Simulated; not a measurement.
# Ta3TiSi8: competing structures

Level of theory: DFT PBE, scalar-relativistic, plane waves, PAW. All cells share a 420 eV cutoff and Γ-centred k meshes spaced at most about 0.3 Å⁻¹ (about 0.25 or finer for metals, 2π included). No spin polarisation.

The zero of energy is the elements' standard structures at the same level; no fitted shifts are applied.

These are static total energies at zero pressure. The comparison covers the computed candidates alone. For metals, differences of a few meV/atom aren't resolved. These runs have no spin–orbit coupling, which can matter for Ta.

Invented guesses were relaxed alike, and ends that match in structure were merged. ΔE counts from the first row. Coordination counts Si atoms around Ta and Ti (those within 1.25 times the shortest such distance or 1.15 times the sum of covalent radii, 1.27 where that leaves under three; a plus sign parts nearer from farther groups). The ends were matched against large subsets of the Crystallography Open Database and the Materials Project, so a missing match doesn't prove that a structure is unreported.

```
#                      reached from  type and space group  atoms  Å³/atom   coordination  ΔE (meV/atom)  gap on mesh (eV)  in databases                                                checks
1  Ti/Ta ordered on a cell of TiSi2            P1 (No. 1)     12     14.6   Ta 10, Ti 10              0              0.00      no match  no imaginary mode at Γ (other wave vectors untested)
2  Ti/Ta ordered on a cell of TiSi2         C222 (No. 21)     12     14.6   Ta 10, Ti 10              1              0.00      no match                   no imaginary mode on a 1×1×2 q mesh
3  Ti/Ta ordered on a cell of TiSi2         Amm2 (No. 38)     12     14.9  Ta 8+2, Ti 10            141              0.00      no match                                                     -
```

The first two are tied within the noise. The first: Space group P1 (No. 1), triclinic, a = 4.834 Å, b = 4.961 Å, c = 7.710 Å, α = 79.0°, β = 80.6°, γ = 76.1°. Ti has 8 Si at 2.58–2.71 Å, 2 Si at 2.90–2.92 Å and 4 Ta at 3.24–3.25 Å; Ta on its first site is surrounded by 10 Si at 2.61–2.93 Å, 1 Ti at 3.24 Å and 3 Ta at 3.24–3.25 Å; Ta on its second site has 10 Si at 2.60–2.89 Å, 3 Ti at 3.25 Å and 1 Ta at 3.25 Å; Ta on its third site has 8 Si at 2.62–2.74 Å, 2 Si at 2.92–2.93 Å and 4 Ta at 3.24–3.25 Å; Si on its first site has 3 Si at 2.53–2.58 Å, 4 Ta at 2.62–2.71 Å, 2 Si at 2.91 Å, 1 Ta at 2.93 Å and 4 Si at 3.25–3.26 Å; 7 more sites not described. Its energy over the elements is −0.48 eV/atom. Whether it is stable depends on the other phases of the system, which aren't compared here. An observed structure of this formula, if there is one, may be missing.

```
Ti Ta Si
1.0
     4.83371    0.00000    0.00000
     1.19450    4.81481    0.00000
     1.25800    1.20580    7.51004
Ti Ta Si
1 3 8
Cartesian
  4.8409 3.9154 1.8808
  6.0558 4.9691 4.6951
  2.4215 1.9544 0.9369
  2.4447 2.1051 5.6283
  3.7663 4.3324 6.0022
  4.8942 1.3468 2.2159
  5.9965 3.7945 7.1770
  2.3673 0.7606 3.3804
  4.7579 2.7407 4.3068
  2.2977 4.5365 0.5910
  4.9827 1.4700 6.9572
  2.5329 3.2960 3.1660
```

The second: Space group C222 (No. 21), orthorhombic, a = 8.388 Å, b = 8.681 Å, c = 4.799 Å. Ti has 8 Si at 2.58–2.71 Å, 2 Si at 2.89 Å and 4 Ta at 3.25 Å; Ta on a site of symmetry 222 has 8 Si at 2.63–2.73 Å, 2 Si at 2.93 Å and 4 Ta at 3.24 Å; Ta on a site of symmetry 2 is surrounded by 10 Si at 2.61–2.89 Å, 2 Ta at 3.24 Å and 2 Ti at 3.25 Å; Si on a site of symmetry 2 is surrounded by 3 Si at 2.54–2.60 Å, 4 Ta at 2.61–2.73 Å, 1 Ti at 2.89 Å, 2 Si at 2.90 Å and 4 Si at 3.23–3.25 Å; 2 more sites not described. Counting Si atoms around Ta and Ti, the first and the second both have Ta 10, Ti 10. The first and the second both hold Si–Si bonds in all directions. Cells relaxed within their symmetry can be saddle points.
